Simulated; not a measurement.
**CdS: the cell at several levels of theory**

How does the equilibrium cell of CdS (honeycomb monolayer) depend on the functional? It is relaxed with PBE, r2SCAN, PBEsol, LDA and HSE06. This is a trial cell built on a prototype, not taken from a measured structure, and it needn't be the compound's ground state.

Program: an electronic-structure code. PAW datasets, plane waves, zero pressure. Simulation only: spin-unpolarised, and no claim that this is the phase found in nature.

## Step 1: The cell

The sheet's in-plane cell has a = 3.927 Å, b = 3.927 Å (γ = 120.0°), and its outermost atoms lie 0.40 Å apart along the normal. Near Cd stand 3 S at 2.30 Å; near S stand 3 Cd at 2.30 Å.

Coordinates:

```cif
data_structure
_symmetry_space_group_name_H-M 'P 1'
_symmetry_Int_Tables_number 1
_cell_length_a 3.9274
_cell_length_b 3.9274
_cell_length_c 16.0000
_cell_angle_alpha 90.000
_cell_angle_beta 90.000
_cell_angle_gamma 120.000
_cell_volume 213.73
loop_
_atom_site_label
_atom_site_type_symbol
_atom_site_fract_x
_atom_site_fract_y
_atom_site_fract_z
_atom_site_occupancy
Cd1 Cd 0.33333 0.66667 0.50000 1
S1 S 0.66667 0.33333 0.52500 1
```
Periodic in the plane only; c spans the vacuum.

## Step 2: Relaxation with PBE

Contents of input.yaml:

```yaml
crystal:
  lattice:
    - [3.927381749, 0.0, 0.0]
    - [-1.9636908745, 3.401212365, 0.0]
    - [0.0, 0.0, 16.0]
  atoms:
    - { symbol: Cd, position: [0.3333333333, 0.6666666667, 0.5] }
    - { symbol: S, position: [0.6666666667, 0.3333333333, 0.525] }
  periodic: [true, true, false]
kpoints:
  mp_grid: { grid: [12, 12, 1] }
hamiltonian:
  xc: pbe
scf:
  occupations: { method: fermi_dirac, width: 0.02 }
relax:
  f_tol: 0.005
  cell: {}
output:
  write_density: true
  write_potential: true
  elf: true
  volumetric_format: npy
```

What it wrote:

```text
Warning: crystal.periodic: the lattice vector that does not repeat stood 0.000° off the slab's normal, 16.000 Å along it as the deck builds it. The run solves the slab on a vector along the normal, 24.600 Å long, with every atom where it was (on the deck's vector they left 15.60 Å outside them, and the widest stretch free of ions among them is 0.40 Å). A fractional position that the run reports is one of the run's cell, which starts as this one, and not of the deck's: it goes into a deck with that cell's vectors. The slab on that cell runs as it stands in a deck that lists each atom with its symbol and moment, types crystal.periodic and leaves out crystal.checkpoint, crystal.saddle_side, crystal.structure_sha256, crystal.space_group, crystal.setting, crystal.reduce_to_primitive, crystal.supercell, crystal.defects and each atom's wyckoff. Where those keys changed the vectors of the plane, lay the indices of each lattice_plane and lattice_line anew on these rows. Along the normal they count this vector already. An outside_sphere can name other atoms there (type this run's as sites). In the order of the run's atom list the slab is: crystal.lattice: [[3.927381749, 0.0, 0.0], [-1.9636908745, 3.401212365, 0.0], [0.0, -0.0, 24.6]]; position: [0.3333333333, 0.6666666667, 0.3252032520325204]; position: [0.6666666667, 0.3333333333, 0.3414634146341464];
crystal.periodic: the lattice vector that does not repeat stood 0.000° off the slab's normal, 16.000 Å along it as the deck builds it. The run solves the slab on a vector along the normal, 24.600 Å long, with every atom where it was (on the deck's vector they left 15.60 Å outside them, and the widest stretch free of ions among them is 0.40 Å). A fractional position that the run reports is one of the run's cell, which starts as this one, and not of the deck's: it goes into a deck with that cell's vectors. The slab on that cell runs as it stands in a deck that lists each atom with its symbol and moment, types crystal.periodic and leaves out crystal.checkpoint, crystal.saddle_side, crystal.structure_sha256, crystal.space_group, crystal.setting, crystal.reduce_to_primitive, crystal.supercell, crystal.defects and each atom's wyckoff. Where those keys changed the vectors of the plane, lay the indices of each lattice_plane and lattice_line anew on these rows. Along the normal they count this vector already. An outside_sphere can name other atoms there (type this run's as sites). In the order of the run's atom list the slab is: crystal.lattice: [[3.927381749, 0.0, 0.0], [-1.9636908745, 3.401212365, 0.0], [0.0, -0.0, 24.6]]; position: [0.3333333333, 0.6666666667, 0.3252032520325204]; position: [0.6666666667, 0.3333333333, 0.3414634146341464];
Engine: dft, x86_64-unknown-linux-gnu
Pseudopotentials: kind: paw
Pseudopotential: Cd, paw, valence charge 20, recommended cutoff 420 eV (normal), Cd.paw
Pseudopotential: S, paw, valence charge 6, recommended cutoff 420 eV (normal), S.paw
Functional definition: PBE
  parameter kappa = 0.804
  parameter beta = 0.06672455060314922
  exchange = pbe_x(kappa = kappa, mu = beta*pi^2/3)
  correlation = pbe_c(beta = beta)
Crystal: 2 atoms, lattice volume = 328.603 Å³
Basis set: ecut = 420 eV, 6527 PW (Γ), exchange–correlation on 54×54×360 points (8 copies of the dense FFT grid, shifted against one another)
Bands: 17, of which v1, the nominal top of the filled ones, is band 13 counted from 1 (12 counted from 0)
Symmetry: 6 space group operations
Space group: P3m1 (ITA 156), of the structure as read, at distance tolerance 6.9e-5 Å
k-points: 19 of 144 (time reversal used)
Non-local potential: Cd, projectors of the file, l = 0: 3, l = 1: 2, l = 2: 2, l = 3: 1
Non-local potential: S, projectors of the file, l = 0: 2, l = 1: 2, l = 2: 2
PAW form: soft (Blöchl's): semilocal exchange-correlation on the pseudo side does not see the compensation charge
PAW one-centre angular grid: Cd, 590 points (default); XC on 64 Gauss nodes
PAW one-centre angular grid: S, 110 points (default); XC on 64 Gauss nodes
Initial density: superposition of atomic densities (neutral atoms: chi_scale 0, normalization atom), corrected by the library's trained network
Initial wavefunctions: pseudopotential atomic-orbital guess
Functional: x = pbe(κ = 0.804, μ = 0.2195149727645171), c = pbe(β = 0.06672455060314922)
SCF iter   1: F=—  HF=-9156.890392 eV  |F-HF|=—  |Δ(HF+E_count)|=         —  Δρ=8.17e-4  dr2=1.75e-3  ethr=1.77e-3  ⟨swp⟩=10.9  Hψ=2549  notcnv=0
preconditioner: auto → none  [insulator: Δε(μ)=1.976 eV  Ē_g=11.767 eV  σ=0.020 eV  W_gap=1.00  n_scr=12 (ndim 8)  ℏωp=8.7 eV  f_vac=0.817  D(μ)=0.00/eV (n_scr^D=0)  ε∞_Penn≈1.5]
SCF iter   2: F=—  HF=-9156.891938 eV  |F-HF|=—  |Δ(HF+E_count)|=   1.55e-3  Δρ=3.28e-4  dr2=5.89e-4  ethr=6.71e-6  ⟨swp⟩=4.3  Hψ=1116  notcnv=0
SCF iter   3: F=—  HF=-9156.892192 eV  |F-HF|=—  |Δ(HF+E_count)|=   2.55e-4  Δρ=1.98e-4  dr2=4.11e-4  ethr=2.27e-6  ⟨swp⟩=3.3  Hψ=686  notcnv=0
SCF iter   4: F=—  HF=-9156.892071 eV  |F-HF|=—  |Δ(HF+E_count)|=   1.21e-4  Δρ=6.91e-5  dr2=1.04e-5  ethr=1.58e-6  ⟨swp⟩=3.2  Hψ=580  notcnv=0
SCF iter   5: F=—  HF=-9156.893108 eV  |F-HF|=—  |Δ(HF+E_count)|=   1.04e-3  Δρ=1.99e-5  dr2=1.47e-6  ethr=4.00e-8  ⟨swp⟩=3.8  Hψ=809  notcnv=0
SCF iter   6: F=—  HF=-9156.893110 eV  |F-HF|=—  |Δ(HF+E_count)|=   2.20e-6  Δρ=6.62e-6  dr2=1.15e-7  ethr=5.65e-9  ⟨swp⟩=3.2  Hψ=668  notcnv=0
SCF iter   7: F=-9156.893110 eV  HF=-9156.893110 eV  |F-HF|=6.89e-10  |Δ(HF+E_count)|=   2.83e-7  Δρ=1.93e-6  dr2=1.08e-8  ethr=3.85e-10  ⟨swp⟩=13.0  Hψ=2615  notcnv=0
SCF 1 converged in 7 iterations: F = -9156.893110 eV  dr2 = 1.08e-8
relax step   1: F+E_penalty+E_count = -9156.89311019 eV  Δ(F+E_penalty+E_count) = +0.000e0 eV  max|allowed force component| = 4.007e-1 eV/Å  Δτ_max = 0.0000 Å  P = +7.439 N/m  Ω = 328.603 Å³  fix = [c, alpha, beta]  reactions: c +0.000 N/m  (7 SCF iters, dr2 threshold 1.00e-7 eV, accepted)
Crystal: 2 atoms, lattice volume = 358.707 Å³
Basis set: ecut = 420 eV, 6947 PW (Γ), exchange–correlation on 54×54×360 points (8 copies of the dense FFT grid, shifted against one another)
Initial density: handed on by an earlier stage of this run
Initial wavefunctions: those handed on with the density
iter 1 solved again at ethr=1.47e-4 eV; its pass at ethr=3.10e-3 eV (dr2=3.83e-2 eV) is discarded
SCF iter   1: F=—  HF=-9157.254054 eV  |F-HF|=—  |Δ(HF+E_count)|=         —  Δρ=2.29e-3  dr2=3.79e-2  ethr=1.47e-4  ⟨swp⟩=2.6  Hψ=2790  notcnv=0
preconditioner: auto → none  [insulator: Δε(μ)=1.768 eV  Ē_g=11.403 eV  σ=0.020 eV  W_gap=1.00  n_scr=12 (ndim 8)  ℏωp=8.3 eV  f_vac=0.820  D(μ)=0.00/eV (n_scr^D=0)  ε∞_Penn≈1.5]
SCF iter   2: F=—  HF=-9157.248314 eV  |F-HF|=—  |Δ(HF+E_count)|=   5.74e-3  Δρ=1.32e-3  dr2=1.95e-2  ethr=1.46e-4  ⟨swp⟩=3.6  Hψ=1129  notcnv=0
SCF iter   3: F=—  HF=-9157.244306 eV  |F-HF|=—  |Δ(HF+E_count)|=   4.01e-3  Δρ=4.87e-4  dr2=1.14e-3  ethr=7.49e-5  ⟨swp⟩=3.8  Hψ=649  notcnv=0
SCF iter   4: F=—  HF=-9157.243502 eV  |F-HF|=—  |Δ(HF+E_count)|=   8.04e-4  Δρ=2.20e-4  dr2=1.33e-4  ethr=4.37e-6  ⟨swp⟩=2.3  Hψ=691  notcnv=0
SCF iter   5: F=—  HF=-9157.244589 eV  |F-HF|=—  |Δ(HF+E_count)|=   1.09e-3  Δρ=4.15e-5  dr2=6.69e-6  ethr=5.12e-7  ⟨swp⟩=2.6  Hψ=538  notcnv=0
SCF iter   6: F=—  HF=-9157.244590 eV  |F-HF|=—  |Δ(HF+E_count)|=   1.35e-6  Δρ=1.33e-5  dr2=7.34e-7  ethr=2.57e-8  ⟨swp⟩=3.4  Hψ=639  notcnv=0
SCF iter   7: F=-9157.244590 eV  HF=-9157.244590 eV  |F-HF|=1.58e-8  |Δ(HF+E_count)|=   3.20e-7  Δρ=3.33e-6  dr2=3.31e-8  ethr=7.69e-10  ⟨swp⟩=12.9  Hψ=2690  notcnv=0
SCF 2 converged in 7 iterations: F = -9157.244590 eV  dr2 = 3.31e-8
relax step   2: F+E_penalty+E_count = -9157.24459031 eV  Δ(F+E_penalty+E_count) = -3.515e-1 eV  max|allowed force component| = 7.909e-3 eV/Å  Δτ_max = 0.0243 Å  P = +2.415 N/m  Ω = 358.707 Å³  energy of the carried Pulay correction = -1.070e-3 eV  fix = [c, alpha, beta]  reactions: c +0.000 N/m  (7 SCF iters, dr2 threshold 2.00e-7 eV, accepted)
Crystal: 2 atoms, lattice volume = 381.250 Å³
Basis set: ecut = 420 eV, 7421 PW (Γ), exchange–correlation on 54×54×360 points (8 copies of the dense FFT grid, shifted against one another)
iter 1 solved again at ethr=1.93e-4 eV; its pass at ethr=3.10e-3 eV (dr2=5.01e-2 eV) is discarded
SCF iter   1: F=—  HF=-9157.335987 eV  |F-HF|=—  |Δ(HF+E_count)|=         —  Δρ=2.00e-3  dr2=5.03e-2  ethr=1.93e-4  ⟨swp⟩=2.1  Hψ=2853  notcnv=0
preconditioner: auto → Resta (q_TF=auto, 1.744 Å⁻¹)  ε∞=1.5  [insulator: Δε(μ)=1.611 eV  Ē_g=11.262 eV  σ=0.020 eV  W_gap=1.00  n_scr=30 (ndim 8)  ℏωp=8.1 eV  f_vac=0.822  D(μ)=0.00/eV (n_scr^D=0)  ε∞_Penn≈1.5  vacuum switching on, ρ_ref=9.2e-3 e/Å³]
SCF iter   2: F=—  HF=-9157.326031 eV  |F-HF|=—  |Δ(HF+E_count)|=   9.96e-3  Δρ=1.14e-3  dr2=7.84e-3  ethr=1.93e-4  ⟨swp⟩=3.4  Hψ=1089  notcnv=0
SCF iter   3: F=—  HF=-9157.324327 eV  |F-HF|=—  |Δ(HF+E_count)|=   1.70e-3  Δρ=5.42e-4  dr2=8.76e-4  ethr=3.01e-5  ⟨swp⟩=3.3  Hψ=654  notcnv=0
SCF iter   4: F=—  HF=-9157.324100 eV  |F-HF|=—  |Δ(HF+E_count)|=   2.27e-4  Δρ=9.06e-5  dr2=4.22e-5  ethr=3.37e-6  ⟨swp⟩=2.5  Hψ=597  notcnv=0
SCF iter   5: F=—  HF=-9157.325268 eV  |F-HF|=—  |Δ(HF+E_count)|=   1.17e-3  Δρ=3.03e-5  dr2=3.76e-6  ethr=1.62e-7  ⟨swp⟩=3.1  Hψ=564  notcnv=0
SCF iter   6: F=—  HF=-9157.325269 eV  |F-HF|=—  |Δ(HF+E_count)|=   9.54e-7  Δρ=1.40e-5  dr2=1.39e-6  ethr=1.45e-8  ⟨swp⟩=2.9  Hψ=600  notcnv=0
SCF iter   7: F=—  HF=-9157.325269 eV  |F-HF|=—  |Δ(HF+E_count)|=   3.14e-7  Δρ=5.49e-6  dr2=2.37e-7  ethr=5.36e-9  ⟨swp⟩=2.5  Hψ=505  notcnv=0
SCF iter   8: F=-9157.325269 eV  HF=-9157.325269 eV  |F-HF|=3.36e-9  |Δ(HF+E_count)|=   4.93e-8  Δρ=1.23e-6  dr2=4.93e-9  ethr=7.69e-10  ⟨swp⟩=12.1  Hψ=2572  notcnv=0
SCF 3 converged in 8 iterations: F = -9157.325269 eV  dr2 = 4.93e-9
relax step   3: F+E_penalty+E_count = -9157.32526858 eV  Δ(F+E_penalty+E_count) = -8.068e-2 eV  max|allowed force component| = 5.217e-2 eV/Å  Δτ_max = 0.0931 Å  P = +0.231 N/m  Ω = 381.250 Å³  energy of the carried Pulay correction = -1.812e-3 eV  fix = [c, alpha, beta]  reactions: c +0.000 N/m  (8 SCF iters, dr2 threshold 2.00e-7 eV, accepted)
[... 12 lines left out ...]
relax step   4: F+E_penalty+E_count = -9157.33036550 eV  Δ(F+E_penalty+E_count) = -5.097e-3 eV  max|allowed force component| = 7.038e-3 eV/Å  Δτ_max = 0.0716 Å  P = -0.029 N/m  Ω = 384.950 Å³  energy of the carried Pulay correction = -1.930e-3 eV  fix = [c, alpha, beta]  reactions: c -0.000 N/m  (7 SCF iters, dr2 threshold 1.70e-7 eV, accepted)
[... 11 lines left out ...]
relax step   5: F+E_penalty+E_count = -9157.33046051 eV  Δ(F+E_penalty+E_count) = -9.501e-5 eV  max|allowed force component| = 9.360e-4 eV/Å  Δτ_max = 0.0095 Å  P = -0.001 N/m  Ω = 384.676 Å³  energy of the carried Pulay correction = -1.921e-3 eV  fix = [c, alpha, beta]  reactions: c -0.000 N/m  (6 SCF iters, dr2 threshold 3.10e-9 eV, accepted)
Basis set: ecut = 420 eV, 7481 PW (Γ), exchange–correlation on 60×60×360 points (8 copies of the dense FFT grid, shifted against one another)
Initial wavefunctions: pseudopotential atomic-orbital guess (no wavefunctions were taken with the density)
iter 1 solved again at ethr=6.85e-7 eV; its pass at ethr=3.10e-3 eV (dr2=1.78e-4 eV) is discarded
SCF iter   1: F=—  HF=-9157.331553 eV  |F-HF|=—  |Δ(HF+E_count)|=         —  Δρ=8.01e-5  dr2=3.66e-6  ethr=6.85e-7  ⟨swp⟩=5.1  Hψ=3817  notcnv=0
preconditioner: auto → Resta (q_TF=auto, 1.741 Å⁻¹)  ε∞=1.5  [insulator: Δε(μ)=1.635 eV  Ē_g=11.364 eV  σ=0.020 eV  W_gap=1.00  n_scr=30 (ndim 8)  ℏωp=8.0 eV  f_vac=0.820  D(μ)=0.00/eV (n_scr^D=0)  ε∞_Penn≈1.5  vacuum switching on, ρ_ref=9.4e-3 e/Å³]
SCF iter   2: F=—  HF=-9157.332112 eV  |F-HF|=—  |Δ(HF+E_count)|=   5.59e-4  Δρ=3.77e-5  dr2=8.86e-7  ethr=1.41e-8  ⟨swp⟩=3.2  Hψ=710  notcnv=0
SCF iter   3: F=—  HF=-9157.332122 eV  |F-HF|=—  |Δ(HF+E_count)|=   1.08e-5  Δρ=9.26e-6  dr2=1.34e-7  ethr=3.41e-9  ⟨swp⟩=2.8  Hψ=609  notcnv=0
SCF iter   4: F=—  HF=-9157.332123 eV  |F-HF|=—  |Δ(HF+E_count)|=   7.32e-7  Δρ=1.37e-6  dr2=2.04e-9  ethr=5.16e-10  ⟨swp⟩=2.8  Hψ=663  notcnv=0
SCF iter   5: F=—  HF=-9157.332123 eV  |F-HF|=—  |Δ(HF+E_count)|=   4.94e-8  Δρ=4.28e-7  dr2=1.58e-10  ethr=7.84e-12  ⟨swp⟩=3.1  Hψ=637  notcnv=0
SCF iter   6: F=-9157.332123 eV  HF=-9157.332123 eV  |F-HF|=1.82e-12  |Δ(HF+E_count)|=   8.19e-9  Δρ=4.73e-8  dr2=1.11e-11  ethr=1.00e-12  ⟨swp⟩=13.1  Hψ=2279  notcnv=0
SCF 6 converged in 6 iterations: F = -9157.332123 eV  dr2 = 1.11e-11
relax step   6: F+E_penalty+E_count = -9157.33212318 eV  Δ(F+E_penalty+E_count) = -1.663e-3 eV  max|allowed force component| = 9.563e-4 eV/Å  Δτ_max = 0.0000 Å  P = +0.008 N/m  Ω = 384.676 Å³  fix = [c, alpha, beta]  reactions: c +0.000 N/m  stress off target by 8.13e-3 N/m on what of the cell is left free  SCF on the basis re-selected at this cell (its energy is not comparable with the rows above)  (6 SCF iters)
basis re-selected at this cell: Δ(F+E_penalty+E_count) = -1.663e-3 eV, ΔP = +0.009 N/m vs the last step (what re-selecting the basis moved, of the pressure what is left beyond the Pulay correction that the steps carried, after the strain that the cell walked since its last selection, with what the two solves' SCF thresholds leave and, on support functions, any second-order correction that the steps lacked; it is no measure of the basis error at this ecutwfc). The dense FFT grid was sized anew with the basis: this SCF ran on 30×30×180 points, the steps before it on 27×27×180, so part of this shift can come from that change (see relax.cell in the input reference). This SCF's stress stands 8.13e-3 N/m from its target on what of the cell is left free (relax.cell.stress_2d_tol is 5.00e-2 N/m) and its largest allowed force component is 9.56e-4 eV/Å (relax.f_tol is 5.00e-3 eV/Å): within both
SCF converged after 6 iterations
Free energy (F): -9157.332123 eV
Harris-Foulkes:  -9157.332123 eV  (|F-HF|=1.82e-12)
Internal energy: -9157.332123 eV  (E = F + TS)
E sigma→0 (E₀):  -9157.332123 eV
Fermi energy:    -4.950994 eV
--- Per-component energies (eV) ---
  E_band       = -830.484914
  E_kinetic    = 610.624560
  E_local      = -25671.034983  (includes V_loc(G=0)·N_el)
  E_nonlocal   = 61.759609
  E_hartree    = 12510.573973
  E_xc         = -273.020680
  E_vxc        = -307.845463  (∫ρ·V_xc dr)
  E_paw        = -4683.626684  (= ΣΔE_a)
  E_vpaw       = -545.136593  (= ΣTr[D̂ρ^β])
  E_aug_tail   = 0.000015  (compensation charges beyond the density's cutoff)
  E_ewald      = 8287.392068
  E_smearing   = -0.000000  (= −TS)
  E_closure    = -0.000000  (closes the sum)
  Σ components = -9157.332123   (vs F -9157.332123, Δ=0.00e0)
--- Forces (eV/Å), atoms counted from 1 ---
  atom   1  Cd    -0.00000000    -0.00000000     0.00095602
  atom   2  S      0.00000000     0.00000000    -0.00095658
  max |Σ_I F_I| component: 5.58e-7 eV/Å
--- 2D stress c σ (N/m, compression-positive) ---
        0.008127      -0.000000      -0.000000
        0.000000       0.008127      -0.000000
       -0.000000      -0.000000       0.000000
  P = ½ c Tr σ = 0.0081 N/m
--- Band table (eV; the first three rows and the last of 19) ---
  k-point 0: bands = ["-107.0331", "-68.1656", "-68.0704", "-68.0704", "-17.4263", "-13.4438", "-13.4438", "-12.9122", "-12.9122", "-12.6921", "-6.9622", "-5.7757", "-5.7757", "-4.1407", "-0.6299 (-0.6312°)", "-0.4002", "0.4857"]
  k-point 1: bands = ["-107.0331", "-68.1656", "-68.0705", "-68.0704", "-17.4037", "-13.4339", "-13.4252", "-12.9201", "-12.9133", "-12.6852", "-6.9079", "-6.2393", "-5.8802", "-3.7137", "-0.6110 (-0.6119°)", "-0.3188", "0.5328"]
  k-point 2: bands = ["-107.0331", "-68.1656", "-68.0705", "-68.0705", "-17.3416", "-13.4007", "-13.3733", "-12.9413", "-12.9163", "-12.6652", "-7.0755", "-6.7540", "-6.1495", "-3.0053", "-0.5901 (-0.5904°)", "-0.1043", "0.6714"]
  k-point 18: bands = ["-107.0331", "-68.1656", "-68.0707", "-68.0707", "-17.0427", "-13.1735", "-13.1137", "-13.0148", "-12.9529", "-12.3502", "-9.1991", "-8.1966", "-5.8712", "-1.0122", "-0.4073", "1.5677", "2.0294"]
  ° read free of the cell's end (the report's vacuum.weakly_bound_levels)
--- Relaxed structure (5 steps of the walk, 5 accepted, 1 SCFs on fresh bases) ---
  F+E_penalty+E_count = -9157.33212318 eV   max|allowed force component| = 9.563e-4 eV/Å   (the final SCF, on the basis selected at the relaxed cell)
  cell:  # Å, volume = 384.6759 Å³
    - [4.2492731157489345, 0.0, 8.386019895590282e-80]
    - [-2.1246365578744673, 3.679978465856831, 5.85767862572183e-80]
    - [5.2527638670176957e-79, 7.269376692059594e-79, 24.6]
  atoms:
    - { symbol: Cd, position: [0.33333333333333337, 0.6666666666666667, 0.33327166398764807] }
    - { symbol: S, position: [0.6666666666666667, 0.33333333333333337, 0.33339500267901884] }
```

Run time: 26 s. Hardware: 1 × NVIDIA H100 80GB HBM3 with 2 threads of AMD EPYC 7R13 (Zen 3), shared host; peak host memory 1.3 GiB.

The path of the relaxation:

```tsv
step	energy change (meV/atom)	largest force (eV/Å)	area (Å²/atom)
1	0.0	0.4007	6.679
2	-175.7	0.0079	7.291
3	-216.1	0.0522	7.749
4	-218.6	0.0070	7.824
5	-218.7	0.0009	7.819
6	-219.5	0.0010	7.819
```

The table lists every geometry solved, with passes on a fresh basis, whose energies don't compare exactly with the rows above.

```
                       before  after    change
                a (Å)   3.927  4.249   +8.20 %
       area (Å²/atom)   6.679  7.819  +17.06 %
shortest distance (Å)   2.302  2.453   +6.55 %
        thickness (Å)   0.400  0.003  -0.397 Å
```

Density in a lattice plane of the grid's cell (edges 4.25 and 4.25 Å, at 0.333 of the third edge), which holds Cd and S.

Values in e/Å³, 12 rows by 12 columns:
```
 0.02  0.03  0.08  0.20  0.49  0.89  0.89  0.47  0.19  0.08  0.03  0.02
 0.04  0.08  0.22  0.98  3.53  5.57  3.21  0.83  0.21  0.08  0.05  0.04
 0.11  0.20  0.98  5.97 15.18 15.00  5.19  0.87  0.20  0.11  0.09  0.09
 0.23  0.49  3.53 15.18 24.66 15.34  3.21  0.52  0.24  0.23  0.24  0.23
 0.39  0.89  5.57 15.00 15.34  5.77  0.89  0.41  0.48  0.57  0.57  0.47
 0.48  0.89  3.21  5.19  3.21  0.89  0.48  0.72  0.99  1.03  0.99  0.72
 0.39  0.47  0.83  0.87  0.52  0.41  0.72  1.12  0.78  0.81  1.12  0.72
 0.23  0.19  0.21  0.20  0.24  0.48  0.99  0.78  0.13  0.77  0.98  0.48
 0.11  0.08  0.08  0.11  0.23  0.57  1.03  0.81  0.77  0.96  0.59  0.23
 0.04  0.03  0.05  0.09  0.24  0.57  0.99  1.12  0.98  0.59  0.24  0.09
 0.02  0.02  0.04  0.09  0.23  0.47  0.72  0.72  0.48  0.23  0.09  0.04
 0.01  0.02  0.04  0.11  0.23  0.39  0.48  0.39  0.23  0.11  0.04  0.02
```
Columns run along the first of these edges and rows up along the second, over one cell in 12 and 12 even steps from the bottom left corner. Atoms in the plane (fractional): Cd at (0.33, 0.67), S at (0.67, 0.33).

ELF in the same plane.

Ten even steps from '0' (0.01) to '9' (0.89):
```
000011111111111111100000
000111122222222111100000
001112234444432211100000
111123455666543211111111
211234568876543212223332
321245789986532123455554
322346899975422246677765
312356888764213578888876
312356776542136898888987
312345554321379998789997
312334432224799864578997
321222222247997411268997
321121123579974100268986
321111224789851001478875
211111246788753235788764
100011246788876678887642
000001346789999998875421
000001346789999987653210
000001245677777765431100
000001223333333332210000
```
Columns run along the first of these edges and rows up along the second, over one cell in 24 and 20 even steps from the bottom left corner. Atoms in the plane (fractional): Cd at (0.33, 0.67), S at (0.67, 0.33).

Both are smooth fields of the valence electrons: close to the nuclei they are not physical.

The highest ELF values outside the cores: 0.90 beside S, off the lines to its neighbours, 0.8 Å from S.

[end of part 1 of 2]
